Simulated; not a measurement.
Bi started on a Cd site in zincblende CdTe, 64 atoms, charge −1

All numbers come from an electronic-structure code (PAW, plane waves, no spin–orbit coupling) at the single k point (¼, ¼, ¼) without its symmetry partners. The atoms were relaxed with PBEsol in a fixed cell; other functionals are single points on those atoms unless said otherwise. The valence top and gap of the host come from its small cell on a dense mesh, with the band extrema sought between the mesh points, lined up by the mean potential, PBEsol gap 0.65 eV, HSE06 gap 1.62 eV. The charge correction uses an assumed dielectric constant of 10.2.

Cell: a = 12.979 Å, b = 12.979 Å, c = 12.979 Å, α = 90.00°, β = 90.00°, γ = 90.00°.

Nearest atoms after relaxation, from the placed atom (for vacancies from the middle of the vacant sites): Te at 3.03 Å, Te at 3.03 Å, Te at 3.04 Å, Te at 3.58 Å.

Chemical potentials μ are those of reference phases of the elements at zero temperature by the same functional (the usual solids, diamond for C, grey Sn, and the molecules H2, N2, O2, F2, Cl2, Br2 and S8).

| functional | E(defect) − E(host) − Σ nμ + q·E_VBM (eV) | monopole (eV) | alignment (eV) | formation energy at E_F = VBM (eV) | moment (μB) | wall time, shared host |
| --- | --- | --- | --- | --- | --- | --- |
| PBEsol | 3.23 | 0.15 | -0.05 | 3.33 | 0 (no spin) | 12 s on NVIDIA GB200 (relaxation) |

Task: Estimate the formation energy and moment that HSE06 gives on these atoms.

Result: 4.33 eV at E_F = VBM (4.21 eV before the monopole term 0.15 eV and the alignment -0.03 eV), moment 0 (no spin).

Task: How does the monopole term follow by hand for this cubic cell?

Result: q²·α·e²/(4πε₀)/(2εL) with the Madelung constant α = 2.837 and e²/4πε₀ = 14.40 eV·Å: 1 × 2.837 × 14.40 / (2 × 10.2 × 12.979) = 0.15 eV.

HSE06 one-electron levels near the gap (the ten most localised at most), from the host's valence top, not corrected for the charge's images:

```csv
level (eV),spin,filling,atoms sharing it,element of the atom with most weight
-0.18,both,2.00,45.8,spread
-0.18,both,2.00,45.8,spread
-0.12,both,2.00,7.0,Te
1.58,both,2.00,4.4,Bi
```

The charge may sit partly in a band of the host, at the cell's one k point and not at the band edge; then the formation energy is too high and the charge correction doesn't apply as it stands.

The runs had no spin polarisation though PBEsol leaves holes or close levels at the Fermi level; a state of higher spin may be lower.

All elements are taken at their own reference at once; growth conditions shift these energies, within the limits that competing phases set.

One k point and a cell of this size can leave errors of several tenths of an eV in such numbers.
